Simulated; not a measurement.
# Sr2YReO6, a known structure type with other elements, at an estimated volume

```yaml
crystal:
  lattice:
    - [0.00000, 4.03400, 4.03400]
    - [4.03400, 0.00000, 4.03400]
    - [4.03400, 4.03400, 0.00000]
  atoms:
    - { symbol: Sr, position: [0.25000, 0.25000, 0.25000] }
    - { symbol: Sr, position: [0.75000, 0.75000, 0.75000] }
    - { symbol: Y, position: [0.50000, 0.50000, 0.50000] }
    - { symbol: O, position: [0.75000, 0.25000, 0.25000] }
    - { symbol: O, position: [0.25000, 0.75000, 0.25000] }
    - { symbol: O, position: [0.25000, 0.75000, 0.75000] }
    - { symbol: O, position: [0.75000, 0.25000, 0.75000] }
    - { symbol: O, position: [0.25000, 0.25000, 0.75000] }
    - { symbol: O, position: [0.75000, 0.75000, 0.25000] }
    - { symbol: Re, position: [0.00000, 0.00000, 0.00000] }
```

The numbers come from plane-wave PAW DFT: PBE, no spin polarisation, 420 eV, 7×7×7 Γ-centred k points, fermi-dirac occupations (width 0.1 eV). Nothing was relaxed.

(1) How is the charge shared?

(2) What does the stress say?

(3) What do density and ELF say about some of the short contacts?

(4) Metal or insulator?

(5) Where is the largest force?

Origin: a known structure type with other elements, at an estimated volume, so it need not be a known compound. Caveats: many states at the Fermi level without spin polarisation, so a magnetic state may lie lower; the Fermi level lies in a narrow band between gaps, which spin or distortion may split; correlation that this level lacks may open a gap in such a compound; atoms or cell far from equilibrium.

Results:

(1) Bader charges in e: Sr +1.60, Y +2.06, Re +2.29, O -1.26. In the mean Re gives up most and O takes most.

(2) The pressure is 14.4 GPa (compression positive), so with the atoms held at these fractions the cell would first expand; the forces are large, so a full relaxation may end otherwise.

(3) Y–O at 2.02 Å: least valence density 0.73 e/Å³ and ELF 0.18 there. O–Re at 2.02 Å: least valence density 0.85 e/Å³ and ELF 0.27 there. Sr–O at 2.85 Å: least valence density 0.12 e/Å³ and ELF 0.05 there. Both are smooth PAW fields, read partly inside the augmentation spheres.

(4) It is a metal, with about 4.8 states/eV a cell as the mean within 0.25 eV of the Fermi level, mostly Re d (65 %) and O p (26 %).

(5) The largest is on O6 (and as large on other atoms): 5.00 eV/Å, components (5.00, 0.00, 0.00). It makes 180° with the line to a nearest neighbour, Y3 at 2.02 Å, pointing away from it.

Run time: the run behind this (10 atoms in its input) took 92 s of wall time on one thread (processor not recorded). The program was a development build.
